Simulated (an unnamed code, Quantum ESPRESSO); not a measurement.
# Work function of Ti(0001), 4 layers, one monolayer of Pd on top sites, part 4 of 8

How much energy does it take to lift an electron out of Ti(0001), 4 layers, one monolayer of Pd on top sites, and how far do the settings matter?

Quantum ESPRESSO 7.5; plane-wave DFT, PBE, GBRV ultrasoft pseudopotentials; geometry and cross-check by the unnamed code with PAW datasets.

So far. Step 8 (SCF with pw.x: open boundaries by the effective …): The upper level is 4.503 eV against 4.515 eV from the periodic run.

**9. SCF with pw.x: PW91, GBRV ultrasoft**

The geometry stays; functional or pseudopotentials change.

Level of this step: plane-wave DFT, PW91, GBRV ultrasoft pseudopotentials made under PBE (Quantum ESPRESSO 7.5). input_dft overrides the functional of the files.

Contents of gbrv-pw91.in:

```
&control
  prefix = 'gbrv-pw91'
  outdir = './out'
  pseudo_dir = './pseudo'
  calculation = 'scf'
  tprnfor = .true.
/
&system
  ibrav = 0
  nat = 5
  ntyp = 2
  ecutwfc = 40
  ecutrho = 200
  input_dft = 'pw91'
  occupations = 'smearing'
  smearing = 'mv'
  degauss = 0.02
  assume_isolated = 'esm'
  esm_bc = 'bc1'
/
&electrons
  conv_thr = 1e-07
  mixing_beta = 0.4
  electron_maxstep = 120
  mixing_mode = 'local-TF'
/
ATOMIC_SPECIES
  Ti  47.8670  ti_pbe_v1.4.uspp.F.UPF
  Pd  106.4200  pd_pbe_v1.4.uspp.F.UPF
CELL_PARAMETERS angstrom
  2.95000000002073 0.00000000000000 0.00000000000000
  1.47500000001037 2.55477494118205 0.00000000000000
  0.00000000000000 0.00000000000000 26.02690000000000
ATOMIC_POSITIONS crystal
  Ti  0.666666666667 0.666666666667 -0.177924516972
  Ti  0.000000000000 0.000000000000 -0.087929165972
  Ti  0.666666666667 0.666666666667 0.003112423835
  Ti  -0.000000000000 0.000000000000 0.089953020647
  Pd  -0.000000000000 0.000000000000 0.177924516972
K_POINTS automatic
  12 12 1 0 0 0
```

Launch:

```console
$ OMP_NUM_THREADS=1 mpirun -n 4 pw.x -nk 4 -in gbrv-pw91.in > gbrv-pw91.out
```

The program printed:

```text
[banner, memory and clock lines left out]
Program PWSCF v.7.5 starts
[citation notice left out]

[...]
Message from routine setup:
[...]
bravais-lattice index     =            0
     lattice parameter (alat)  =       5.5747  a.u.
     unit-cell volume          =    1323.7126 (a.u.)^3
     number of atoms/cell      =            5
     number of atomic types    =            2
     number of electrons       =        64.00
     number of Kohn-Sham states=           38
     kinetic-energy cutoff     =      40.0000  Ry
     charge density cutoff     =     200.0000  Ry
     scf convergence threshold =      1.0E-07
     mixing beta               =       0.4000
     number of iterations used =            8  local-TF  mixing
     Exchange-correlation= PW91
                           (   1   4   2   2   0   0   0)

     Effective Screening Medium Method
     Boundary Conditions: Vacuum-Slab-Vacuum
     total charge in unit cell        =   0.0000
     grid points for fit at edges     =        4

[...]
PseudoPot. # 1 for Ti read from file:
     ./pseudo/ti_pbe_v1.4.uspp.F.UPF
     Pseudo is Ultrasoft + core correction, Zval = 12.0
     Generated by new atomic code, or converted to UPF format
     Using radial grid of  851 points,  6 beta functions with:
                l(1) =   0
                l(2) =   0
                l(3) =   1
                l(4) =   1
                l(5) =   2
                l(6) =   2
     Q(r) pseudized with  6 coefficients,  rinner =    1.000   1.000   1.000
                                                       1.000   1.000

     PseudoPot. # 2 for Pd read from file:
     ./pseudo/pd_pbe_v1.4.uspp.F.UPF
     Pseudo is Ultrasoft + core correction, Zval = 16.0
     Generated by new atomic code, or converted to UPF format
     Using radial grid of  887 points,  6 beta functions with:
                l(1) =   0
                l(2) =   0
                l(3) =   1
                l(4) =   1
                l(5) =   2
                l(6) =   2
     Q(r) pseudized with  8 coefficients,  rinner =    1.130   1.130   1.130
                                                       1.130   1.130

     atomic species   valence    mass     pseudopotential
     Ti               12.00    47.86700     Ti( 1.00)
     Pd               16.00   106.42000     Pd( 1.00)

      6 Sym. Ops. (no inversion) found

[...]
number of k points=    19  Marzari-Vanderbilt smearing, width (Ry)=  0.0200
[...]
Dense  grid:    63437 G-vectors     FFT dimensions: (  25,  25, 225)

     Smooth grid:    45343 G-vectors     FFT dimensions: (  24,  24, 200)

     Check: negative core charge=   -0.000003

     Initial potential from superposition of free atoms

     starting charge      59.4998, renormalised to      64.0000

     negative rho (up, down):  9.281E-02 0.000E+00
     Starting wfcs are   52 randomized atomic wfcs

     Self-consistent Calculation

     iteration #  1     ecut=    40.00 Ry     beta= 0.40
     Davidson diagonalization with overlap
     c_bands:  1 eigenvalues not converged
     c_bands:  5 eigenvalues not converged
     ethr =  1.00E-02,  avg # of iterations = 33.4

     negative rho (up, down):  3.340E-01 0.000E+00

     total energy              =    -606.84521309 Ry
     estimated scf accuracy    <    2850.35562368 Ry

     iteration #  2     ecut=    40.00 Ry     beta= 0.40
[...]
c_bands:  3 eigenvalues not converged
     c_bands:  4 eigenvalues not converged
     c_bands:  5 eigenvalues not converged
     c_bands:  2 eigenvalues not converged
[...]
negative rho (up, down):  2.828E-01 0.000E+00

[...]
total energy              =    -677.17785708 Ry
     estimated scf accuracy    <     438.79333763 Ry

     iteration #  3     ecut=    40.00 Ry     beta= 0.40
[...]
negative rho (up, down):  2.770E-01 0.000E+00

[...]
total energy              =    -646.73015185 Ry
     estimated scf accuracy    <     327.30693144 Ry

     iteration #  4     ecut=    40.00 Ry     beta= 0.40
[...]
c_bands:  4 eigenvalues not converged
     c_bands:  4 eigenvalues not converged
     c_bands:  3 eigenvalues not converged
[...]
negative rho (up, down):  2.361E-01 0.000E+00

[...]
total energy              =    -677.06241680 Ry
     estimated scf accuracy    <     136.47238270 Ry

     iteration #  5     ecut=    40.00 Ry     beta= 0.40
[...]
negative rho (up, down):  2.178E-01 0.000E+00

[...]
total energy              =    -673.58177713 Ry
     estimated scf accuracy    <      67.38245819 Ry

     iteration #  6     ecut=    40.00 Ry     beta= 0.40
[...]
negative rho (up, down):  2.176E-01 0.000E+00

[...]
total energy              =    -675.81475486 Ry
     estimated scf accuracy    <      19.67068776 Ry

[...]
iteration # 82     ecut=    40.00 Ry     beta= 0.40
[...]
negative rho (up, down):  8.600E-02 0.000E+00

[...]
total energy              =    -676.05988567 Ry
     estimated scf accuracy    <       0.00000270 Ry

     iteration # 83     ecut=    40.00 Ry     beta= 0.40
[...]
negative rho (up, down):  8.598E-02 0.000E+00

[...]
total energy              =    -676.05988130 Ry
     estimated scf accuracy    <       0.00000100 Ry

     iteration # 84     ecut=    40.00 Ry     beta= 0.40
[...]
negative rho (up, down):  8.596E-02 0.000E+00

[...]
total energy              =    -676.05989576 Ry
     estimated scf accuracy    <       0.00000044 Ry

     iteration # 85     ecut=    40.00 Ry     beta= 0.40
[...]
negative rho (up, down):  8.592E-02 0.000E+00

[...]
End of self-consistent calculation

          k = 0.0000 0.0000 0.0000 (  5715 PWs)   bands (ev):

   -61.4240 -61.4184 -61.2229 -61.1641 -54.7517 -54.3016 -54.3016 -37.9236
   -37.8328 -37.5370 -37.4010 -37.4010 -37.3985 -37.3985 -37.2871 -37.2191
   -37.2191 -37.1726 -37.1726 -10.3637  -9.7274  -8.9461  -8.0666  -7.3522
    -7.0272  -6.8748  -6.8748  -6.3050  -6.3050  -4.5994  -4.1224  -4.0489
    -3.8372  -3.8344  -3.7641  -3.7022  -3.6830  -3.6250

          k = 0.0000 0.0962 0.0000 (  5701 PWs)   bands (ev):

   -61.4190 -61.4136 -61.2179 -61.1607 -54.7505 -54.3112 -54.3040 -37.9135
   -37.8271 -37.5445 -37.4347 -37.4227 -37.4086 -37.4058 -37.2922 -37.2411
   -37.2268 -37.1997 -37.1779 -10.1749  -9.5463  -8.7891  -7.9549  -7.2327
    -6.9601  -6.8954  -6.7707  -6.4666  -6.3298  -4.6380  -4.3327  -4.1529
    -3.9514  -3.9424  -3.7317  -3.7015  -3.6445  -3.5884

[...]
the Fermi energy is    -4.4924 ev

!    total energy              =    -676.05990413 Ry
     estimated scf accuracy    <       0.00000004 Ry
     smearing contrib. (-TS)   =      -0.00223784 Ry
     internal energy E=F+TS    =    -676.05766629 Ry

     The total energy is F=E-TS. E is the sum of the following terms:
     one-electron contribution =   13860.98751175 Ry
     hartree contribution      =   -6945.92390306 Ry
     xc contribution           =    -103.79148968 Ry
     ewald contribution        =   -7487.32978530 Ry

     convergence has been achieved in  85 iterations

     negative rho (up, down):  8.592E-02 0.000E+00

     Forces acting on atoms (cartesian axes, Ry/au):

     atom    1 type  1   force =     0.00000000    0.00000000    0.02464809
     atom    2 type  1   force =    -0.00000000   -0.00000000   -0.02437518
     atom    3 type  1   force =     0.00000000    0.00000000    0.00225591
     atom    4 type  1   force =     0.00000000    0.00000000   -0.00412544
     atom    5 type  2   force =    -0.00000000   -0.00000000    0.00055031

     Total force =     0.034987     Total SCF correction =     0.000980

[...]
```

Read from the output:

```
free energy                                                    : -9198.2636 eV
Fermi energy                                                   : -4.492 eV
vacuum line at the lower end of the cell, over the Fermi level : 4.439 eV
vacuum line at the upper end of the cell, over the Fermi level : 4.546 eV
```

The potential energy, planar mean oscillates, so the rows of the table below give means over windows of 2.32 Å about each position, cut where the curve ends. Its maxima inside the range that stand out by 2 % of the span (Å: eV): -3.5: -0.153, -1.2: -0.271, 1.2: -0.875, 3.6: 0.281. Its minima: -4.6: -19.5, -2.3: -19.3, 0.1: -19.2, 2.3: -19.5, 4.6: -9.84.

Electrostatic potential energy of an electron; zero at the Fermi level. Table of potential energy, planar mean by z; means over each step:

```csv
z (Å),"potential energy, planar mean (eV)"
-11.80,4.44
-9.48,4.44
-7.16,3.94
-4.84,-8.65
-2.52,-8.64
-0.20,-8.68
2.12,-8.99
4.44,-4.66
6.76,4.01
9.08,4.55
11.40,4.55
```

The upper face goes from 4.503 eV (PBE, GBRV) to 4.546 eV, a change of +0.043 eV.

**10. Ground state, with startingpot = atomic**

A first try, with the settings that serve most slabs.

Level of this step: plane-wave DFT, PBE, SSSP efficiency pseudopotentials (Quantum ESPRESSO 7.5).

sssp-pbe.try.in is the input of step 9 with these lines changed:

```diff
@@ -1,3 +1,3 @@
 &control
-  prefix = 'gbrv-pw91'
+  prefix = 'sssp-pbe'
   outdir = './out'
@@ -11,5 +11,4 @@
   ntyp = 2
-  ecutwfc = 40
-  ecutrho = 200
-  input_dft = 'pw91'
+  ecutwfc = 45
+  ecutrho = 360
   occupations = 'smearing'
@@ -28,3 +27,3 @@
   Ti  47.8670  ti_pbe_v1.4.uspp.F.UPF
-  Pd  106.4200  pd_pbe_v1.4.uspp.F.UPF
+  Pd  106.4200  Pd_ONCV_PBE-1.0.oncvpsp.upf
 CELL_PARAMETERS angstrom
```

Launch:

```console
$ OMP_NUM_THREADS=1 mpirun -n 4 pw.x -nk 4 -in sssp-pbe.try.in > sssp-pbe.try.out
```

The program printed:

```text
[banner, memory and clock lines left out]
Program PWSCF v.7.5 starts

          URL

     Message from routine setup:
     using ibrav=0 with symmetry is DISCOURAGED, use correct ibrav instead

     G-vector sticks info

     bravais-lattice index     =            0
     lattice parameter (alat)  =       5.5747  a.u.
     unit-cell volume          =    1323.7126 (a.u.)^3
     number of atoms/cell      =            5
     number of atomic types    =            2
     number of electrons       =        66.00
     number of Kohn-Sham states=           40
     kinetic-energy cutoff     =      45.0000  Ry
     charge density cutoff     =     360.0000  Ry
     scf convergence threshold =      1.0E-07
     mixing beta               =       0.4000
     number of iterations used =            8  local-TF  mixing
     Exchange-correlation= PBE
                           (   1   4   3   4   0   0   0)

     Effective Screening Medium Method
     Boundary Conditions: Vacuum-Slab-Vacuum
     total charge in unit cell        =   0.0000
     grid points for fit at edges     =        4

     celldm(1)=   5.574692  celldm(2)=   0.000000  celldm(3)=   0.000000
     celldm(4)=   0.000000  celldm(5)=   0.000000  celldm(6)=   0.000000

     crystal axes: (cart. coord. in units of alat)
               a(1) = (   1.000000   0.000000   0.000000 )
               a(2) = (   0.500000   0.866025   0.000000 )
               a(3) = (   0.000000   0.000000   8.822678 )

     reciprocal axes: (cart. coord. in units 2 pi/alat)
               b(1) = (  1.000000 -0.577350  0.000000 )
               b(2) = (  0.000000  1.154701  0.000000 )
               b(3) = (  0.000000  0.000000  0.113344 )

     PseudoPot. # 1 for Ti read from file:
     ./pseudo/ti_pbe_v1.4.uspp.F.UPF
     Pseudo is Ultrasoft + core correction, Zval = 12.0
     Generated by new atomic code, or converted to UPF format
     Using radial grid of  851 points,  6 beta functions with:
                l(1) =   0
                l(2) =   0
                l(3) =   1
                l(4) =   1
                l(5) =   2
                l(6) =   2
     Q(r) pseudized with  6 coefficients,  rinner =    1.000   1.000   1.000
                                                       1.000   1.000

     PseudoPot. # 2 for Pd read from file:
     ./pseudo/Pd_ONCV_PBE-1.0.oncvpsp.upf
     Pseudo is Norm-conserving, Zval = 18.0
     Generated using ONCVPSP code by D. R. Hamann
     Using radial grid of 1410 points,  6 beta functions with:
                l(1) =   0
                l(2) =   0
                l(3) =   1
                l(4) =   1
                l(5) =   2
                l(6) =   2

     atomic species   valence    mass     pseudopotential
     Ti               12.00    47.86700     Ti( 1.00)
     Pd               18.00   106.42000     Pd( 1.00)

      6 Sym. Ops. (no inversion) found

[...]
total energy              =    -729.53328960 Ry
     estimated scf accuracy    <       4.25592049 Ry

     iteration #113     ecut=    45.00 Ry     beta= 0.40
     Davidson diagonalization with overlap
     c_bands:  3 eigenvalues not converged
     c_bands:  3 eigenvalues not converged
     ethr =  3.57E-03,  avg # of iterations =  3.5

     negative rho (up, down):  5.620E-01 0.000E+00

     total energy              =    -730.64475577 Ry
     estimated scf accuracy    <       6.19713270 Ry

     iteration #114     ecut=    45.00 Ry     beta= 0.40
     Davidson diagonalization with overlap
     c_bands:  5 eigenvalues not converged
     c_bands:  2 eigenvalues not converged
     c_bands:  3 eigenvalues not converged
     c_bands:  1 eigenvalues not converged
     ethr =  3.57E-03,  avg # of iterations = 42.7

     negative rho (up, down):  7.131E-03 0.000E+00

     total energy              =    -628.89854726 Ry
     estimated scf accuracy    <    2318.53921198 Ry

     iteration #115     ecut=    45.00 Ry     beta= 0.40
     Davidson diagonalization with overlap
     c_bands:  1 eigenvalues not converged
     ethr =  3.57E-03,  avg # of iterations = 33.1

     negative rho (up, down):  1.167E-01 0.000E+00

     total energy              =    -730.36345464 Ry
     estimated scf accuracy    <      69.92119196 Ry

     iteration #116     ecut=    45.00 Ry     beta= 0.40
     Davidson diagonalization with overlap
     ethr =  3.57E-03,  avg # of iterations =  1.1

     negative rho (up, down):  1.132E-01 0.000E+00

     total energy              =    -730.31750895 Ry
     estimated scf accuracy    <      35.50877079 Ry

     iteration #117     ecut=    45.00 Ry     beta= 0.40
     Davidson diagonalization with overlap
     ethr =  3.57E-03,  avg # of iterations =  1.0

     negative rho (up, down):  3.937E-01 0.000E+00

     total energy              =    -729.83284781 Ry
     estimated scf accuracy    <      31.14982645 Ry

     iteration #118     ecut=    45.00 Ry     beta= 0.40
     Davidson diagonalization with overlap
     ethr =  3.57E-03,  avg # of iterations = 11.6

     negative rho (up, down):  2.986E-01 0.000E+00

     total energy              =    -732.95860990 Ry
     estimated scf accuracy    <      76.52401474 Ry

     iteration #119     ecut=    45.00 Ry     beta= 0.40
     Davidson diagonalization with overlap
     ethr =  3.57E-03,  avg # of iterations =  5.7

     negative rho (up, down):  4.751E-01 0.000E+00

     total energy              =    -741.13442201 Ry
     estimated scf accuracy    <      67.43503710 Ry

     iteration #120     ecut=    45.00 Ry     beta= 0.40
     Davidson diagonalization with overlap
     ethr =  3.57E-03,  avg # of iterations = 14.2

     negative rho (up, down):  4.171E-01 0.000E+00

     total energy              =    -748.97456461 Ry
     estimated scf accuracy    <     737.06412209 Ry

     End of self-consistent calculation

     convergence NOT achieved after 120 iterations: stopping

     XML data file, charge density

Note: The following floating-point exceptions are signalling: IEEE_DIVIDE_BY_ZERO IEEE_UNDERFLOW_FLAG
Note: The following floating-point exceptions are signalling: IEEE_DIVIDE_BY_ZERO IEEE_UNDERFLOW_FLAG
Note: The following floating-point exceptions are signalling: IEEE_DIVIDE_BY_ZERO IEEE_UNDERFLOW_FLAG
Note: The following floating-point exceptions are signalling: IEEE_DIVIDE_BY_ZERO IEEE_UNDERFLOW_FLAG
```

The run ended without convergence. The estimated SCF accuracy went from 4.14e+03 Ry in the first cycle kept to 2.36 Ry at best and 737 Ry in the last.

From atomic densities this run did not converge under open boundaries; a start from the density of a periodic run is one way round.

(Part 4 of 8 ends here.)

[Logs are printed without paths, hosts, clocks, repeated set-up lines and the standing remarks that a program may print on its own settings, such as how far it seeks lower states.]

[Hosts, paths, dates, database ids (printed as entryN), source tags and the programs' standing remarks are cut or masked in the printed files.]

[Maps of the electrostatic potential energy from the unnamed code leave out the sawtooth potential of an applied field or a dipole correction, so their vacuum need not be flat; planar profiles and work functions include it.]
